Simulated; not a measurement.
Input and command of a plane-wave DFT calculation:

```yaml
crystal:
  lattice:
    - [5.554145942, 0.0, 0.0]
    - [0.0, 5.554145942, 0.0]
    - [0.0, 0.0, 5.554145942]
  atoms:
    - { symbol: S, position: [0.0, 0.0, 0.0], spin: 2.31 }
    - { symbol: F, position: [0.5, 0.5, 0.1304964957] }
    - { symbol: F, position: [0.5, 0.5, 0.8695035043] }
    - { symbol: F, position: [0.1304964957, 0.5, 0.5] }
    - { symbol: F, position: [0.8695035043, 0.5, 0.5] }
    - { symbol: F, position: [0.5, 0.1304964957, 0.5] }
    - { symbol: F, position: [0.5, 0.8695035043, 0.5] }
basis:
  ecutwfc: 420
kpoints:
  mp_grid: { grid: [8, 8, 8] }
hamiltonian:
  xc: pbe
scf:
  occupations: { method: gaussian, width: 0.1 }
output:
  forces: true
  stress: true
  eigenvalues: true
  populations: true
magnetization:
  spin_polarized: true
relax:
  adjacent_minimum: "off"
  f_tol: 0.01
  max_steps: 80
  cell: { stress_tol: 0.05 }
```

```bash
dft run input.yaml --threads 1 --pin off --max-ram 2560MiB --backend cpu --events-out ev --progress --plain --runs-dir out
```

Processor: Intel(R) Xeon(R) Platinum 8259CL CPU @ 2.50GHz (Skylake/Cascade Lake), 1 thread, on a host shared with other jobs.

Q: How long does it run, and how much memory does it take?

A: About 6.3 min on 1 thread of Intel(R) Xeon(R) Platinum 8259CL CPU @ 2.50GHz (Skylake/Cascade Lake), on a shared host, peak memory 0.66 GiB. It solves 33 bands at 35 k points (the mesh reduced by the symmetry that the task leaves, which can be less than the crystal's) with about 3575 plane waves (on the last cell), in 124 SCF iterations over 10 ionic steps.
